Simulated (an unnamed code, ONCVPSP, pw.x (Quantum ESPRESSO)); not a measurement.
## Equation-of-state test of one ONCV potential (silicon)

ONCVPSP 4.0.1.1 (patched build) input, shortened (lines: element, Z, core and valence counts, functional; n l f; lmax; l rc ep ncon nbas qcut; lloc lpopt rc5 dvloc0; l nproj debl; icmod fcfact rcfact), PBEsol, scalar-relativistic:

```
  Si 14.00    3    2  -116133      upf
    1    0    2.00
    2    0    2.00
    2    1    6.00
    3    0    2.00
    3    1    2.00
    2
    0    2.00    0.00    4    7    4.10
    1    2.10    0.00    4    7    4.50
    2    2.00    0.09    4    7    5.70
    2    5    2.00    0.00
    0    2    1.00
    1    3    3.10
    2    0    3.30
    3    2.50    1.15
```

Crystal test: fcc Si in pw.x 7.5, no spin, 15³ k-points, Fermi–Dirac smearing 0.01 Ry, cutoffs 50/200 Ry. The lattice is a test structure that the element need not adopt, and mesh and smearing are coarse.

pw.x input:

```
&control
  calculation='scf', prefix='x', pseudo_dir='./', outdir='./tmp', tstress=.true., disk_io='low'
/
&system
  ibrav=0, nat=1, ntyp=1, ecutwfc=50, ecutrho=200, nbnd=9,
  occupations='smearing', smearing='fd', degauss=0.01
/
&electrons
  conv_thr=1e-09, mixing_beta=0.4, electron_maxstep=70
/
ATOMIC_SPECIES
Si 1.0 Si.UPF
CELL_PARAMETERS angstrom
  0.00000000 1.91297673 1.91297673
  1.91297673 0.00000000 1.91297673
  1.91297673 1.91297673 0.00000000
ATOMIC_POSITIONS crystal
Si 0.0000 0.0000 0.0000
K_POINTS automatic
15 15 15 0 0 0
```

```bash
pw.x < Si.scf.in > Si.scf.out
```

Problem. How does the run end?

Solution. It converges; the pressure is 0.75 GPa against 0.43 GPa from all-electron LAPW.  The log shows:

```
Message from routine setup:
     using ibrav=0 with symmetry is DISCOURAGED, use correct ibrav instead
     lattice parameter (alat)  =       5.1124  a.u.
     unit-cell volume          =      94.4834 (a.u.)^3
     number of electrons       =         4.00
     number of Kohn-Sham states=            9
     kinetic-energy cutoff     =      50.0000  Ry
     charge density cutoff     =     200.0000  Ry
     scf convergence threshold =      1.0E-09
     Exchange-correlation= PBESOL
     number of k points=   120  Fermi-Dirac smearing, width (Ry)=  0.0100
     iteration #  1     ecut=    50.00 Ry     beta= 0.40
     total energy              =      -8.07600382 Ry
     estimated scf accuracy    <       0.00403871 Ry
     iteration #  2     ecut=    50.00 Ry     beta= 0.40
     total energy              =      -8.07550634 Ry
     estimated scf accuracy    <       0.00121965 Ry
     iteration #  3     ecut=    50.00 Ry     beta= 0.40
     total energy              =      -8.07556644 Ry
     estimated scf accuracy    <       0.00000292 Ry
     iteration #  4     ecut=    50.00 Ry     beta= 0.40
     total energy              =      -8.07556792 Ry
     estimated scf accuracy    <       0.00000001 Ry
     iteration #  5     ecut=    50.00 Ry     beta= 0.40
     total energy              =      -8.07556793 Ry
     estimated scf accuracy    <          2.8E-09 Ry
     iteration #  6     ecut=    50.00 Ry     beta= 0.40
     the Fermi energy is    11.1303 ev
!    total energy              =      -8.07556793 Ry
     estimated scf accuracy    <          5.9E-12 Ry
     smearing contrib. (-TS)   =      -0.00196909 Ry
     The total energy is F=E-TS. E is the sum of the following terms:
     one-electron contribution =       4.76866775 Ry
     hartree contribution      =       0.02714099 Ry
     xc contribution           =      -2.72310731 Ry
     ewald contribution        =     -10.14630027 Ry
     convergence has been achieved in   6 iterations
          total   stress  (Ry/bohr**3)                   (kbar)     P=        7.50
```

Cost: one of the runs behind this, made with ONCVPSP, took 3.1 s on one thread of Arm Neoverse V2. Launch command: `oncvpsp.x < Si.dat > Si.out`. The host was shared with other jobs.
